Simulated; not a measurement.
Input

```yaml
crystal:
  lattice:
    - [-1.567686725, 1.567686725, 1.567686725]
    - [1.567686725, -1.567686725, 1.567686725]
    - [1.567686725, 1.567686725, -1.567686725]
  atoms:
    - { symbol: W, position: [0.0, 0.0, 0.0] }
hamiltonian:
  xc: lda
  pseudopotentials:
    kind: paw
    paw:
      W: "pseudopotentials/W.paw"
basis:
  ecutwfc: 420
  fft_grid_basis: typed
kpoints:
  mp_grid: { grid: [14, 14, 14], shift: [0, 0, 0] }
magnetization:
  spin_polarized: false
scf:
  occupations: { method: fermi_dirac, width: 0.6 }
  lower_state_search: "off"
output:
  stress: true
```

Output

```
Warning: the record states the generating functional pbe (its physics header spells it `PBE`), which answers neither for hamiltonian.xc's functional nor for the lda family's — results may be inconsistent (PPs are generated against a specific XC)
band count auto-derived: 12 (N_el = 14.0; filled up to band 7; 11 by the electrons, moments and atoms)
Engine: dft, aarch64-unknown-linux-gnu
Pseudopotentials: kind: paw
Pseudopotential: W, paw, valence charge 14, recommended cutoff 420 eV (normal) 
Functional definition: SPW92
  exchange = slater_x
  correlation = pw_c
Crystal: 1 atoms, lattice volume = 15.411 Å³
Basis set: ecut = 420 eV, 321 PW (Γ)
Bands: 12, of which v1, the nominal top of the filled ones, is band 7 counted from 1 (6 counted from 0)
Symmetry: 48 space group operations
Space group: Im-3m (ITA 229), of the structure as read, at distance tolerance 2.5e-5 Å
k-points: 104 of 2744
Non-local potential: W, projectors of the file, l = 0: 3, l = 1: 2, l = 2: 2, l = 3: 1
PAW form: soft (Blöchl's): semilocal exchange-correlation on the pseudo side does not see the compensation charge
PAW frozen core: W, regenerated for the run's functional, and the local potential with it (the file was generated under x = pbe(κ = 0.804, μ = 0.2195149727645171), c = pbe(β = 0.06672455060314922))
PAW one-centre angular grid: W, 590 points (default); XC on 64 Gauss nodes
Initial density: superposition of atomic densities (neutral atoms: chi_scale 0, normalization atom), corrected by the library's trained network
Initial wavefunctions: pseudopotential atomic-orbital guess
Functional: x = slater, c = lda
SCF iter   1: F=—  HF=-10130.200304 eV  |F-HF|=—  |Δ(HF+E_count)|=         —  Δρ=9.14e-3  dr2=1.03e-2  ethr=1.77e-3  ⟨swp⟩=5.0  Hψ=6234  notcnv=0
SCF iter   2: F=—  HF=-10130.196339 eV  |F-HF|=—  |Δ(HF+E_count)|=   3.97e-3  Δρ=3.42e-3  dr2=6.96e-4  ethr=7.34e-5  ⟨swp⟩=1.1  Hψ=2110  notcnv=0
SCF iter   3: F=—  HF=-10130.196262 eV  |F-HF|=—  |Δ(HF+E_count)|=   7.65e-5  Δρ=1.05e-3  dr2=4.96e-5  ethr=4.97e-6  ⟨swp⟩=1.2  Hψ=1283  notcnv=0
SCF iter   4: F=—  HF=-10130.196261 eV  |F-HF|=—  |Δ(HF+E_count)|=   7.57e-7  Δρ=4.11e-5  dr2=5.07e-8  ethr=3.54e-7  ⟨swp⟩=1.0  Hψ=1248  notcnv=0
iter 5 did not close the SCF: its close was put off for the readings that it lacked (scf_convergence_deferred on its scf_iter line)
SCF iter   5: F=-10130.196262 eV  HF=-10130.196262 eV  |F-HF|=3.43e-9  |Δ(HF+E_count)|=   5.27e-8  Δρ=6.29e-6  dr2=4.37e-9  ethr=3.62e-10  ⟨swp⟩=2.1  Hψ=2147  notcnv=0
SCF iter   6: F=-10130.196262 eV  HF=-10130.196262 eV  |F-HF|=0.00e0  |Δ(HF+E_count)|=   1.85e-9  Δρ=1.59e-7  dr2=1.39e-12  ethr=3.12e-11  ⟨swp⟩=1.8  Hψ=3795  notcnv=0
SCF 1 converged in 6 iterations: F = -10130.196262 eV  dr2 = 1.39e-12
SCF converged after 6 iterations
Free energy (F): -10130.196262 eV
Harris-Foulkes:  -10130.196262 eV  (|F-HF|=0.00e0)
Internal energy: -10129.375089 eV  (E = F + TS)
E sigma→0 (E₀):  -10129.785675 eV
Entropy (-TS):   -0.821172 eV (-821.172 meV/atom)
Fermi energy:    22.916424 eV
--- Per-component energies (eV) ---
  E_band       = -75.094324
  E_kinetic    = 452.707565
  E_local      = -587.007413  (includes V_loc(G=0)·N_el)
  E_nonlocal   = 6.873509
  E_hartree    = 211.236943
  E_xc         = -265.629000
  E_vxc        = -239.692810  (∫ρ·V_xc dr)
  E_paw        = -8309.897793  (= ΣΔE_a)
  E_vpaw       = -130.448995  (= ΣTr[D̂ρ^β])
  E_aug_tail   = -0.000070  (compensation charges beyond the density's cutoff)
  E_ewald      = -1637.941983
  E_core_change = 0.283153  (= ΣΔE_core)
  E_smearing   = -0.821172  (= −TS)
  E_closure    = 0.000000  (closes the sum)
  Σ components = -10130.196262   (vs F -10130.196262, Δ=0.00e0)
--- Stress (GPa, compression-positive) ---
        4.168601      -0.000000       0.000000
       -0.000000       4.168601       0.000000
       -0.000000       0.000000       4.168601
  P = ⅓ Tr σ = 4.1686 GPa (41.686 kbar)
```

Command:

```sh
dft run input.yaml --threads 2 --pin off --max-ram 5120MiB --backend cpu --events-out ev --progress --plain --runs-dir out
```

On 2 threads of Arm Neoverse V2 (shared host) this took about 0.59 s of wall time and 0.97 s of CPU time, with 0.26 GiB at the peak.
